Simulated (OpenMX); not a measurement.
MnSi in OpenMX: the effect of volume scale

The system is MnSi.

```
Mn Si
1.0
     0.00000    2.42180    2.42180
     2.42180    0.00000    2.42180
     2.42180    2.42180    0.00000
Mn Si
1 1
Direct
  0.00000 0.00000 0.00000
  0.25000 0.25000 0.25000
```

The cell was built by a generator and needn't be a form met in nature.

Alike in all runs:

```yaml
Program: OpenMX 3.8.5
Task: band structure
Functional: PBE
Potentials_or_basis: OpenMX 2013 PBE set, Mn6.0-s3p2d2, Si7.0-s2p2d1, grid cutoff 400 Ry
k_mesh: 7 × 7 × 7
Occupations: fermi-dirac, width 0.05 eV
Spin: collinear spin, ferromagnetic start
Starting_moments: "[4.0, 0.0] μB"
```

| volume scale | pressure (GPa) | moment (μB) |
| --- | --- | --- |
| 0.88 | 41.1 | 1.52 |
| 0.92 | ? | ? |
| 0.96 | 27.1 | 2.00 |
| 1 | 20.9 | 2.08 |
| 1.04 | 15.7 | 2.16 |
| 1.08 | 11.7 | 2.27 |

Task: What does the run with volume scale 0.92 give?

Result: Pressure 34.8 GPa; moment 1.92 μB.

Worked out: A parabola through the other rows of the pressure, of slope -178 GPa per unit of volume scale there, gives 33.6 GPa, against the run's 34.8. A parabola through the other rows of the moment, of slope 5.31 μB per unit of volume scale there, gives 1.77 μB, against the run's 1.92.

Caveats: the basis of atomic orbitals isn't converged, which shifts pressures, moduli and gaps.

Time and hardware: 6 timed runs behind this (PBE band structure; inputs of 2 atoms) took 95 s to 2.2 min of wall time each (median 1.8 min), on one thread of Arm Neoverse V1. Launch command: `openmx MnSi.dat -nt 1 > MnSi.std`. The hosts were shared with other jobs, which can slow a run.
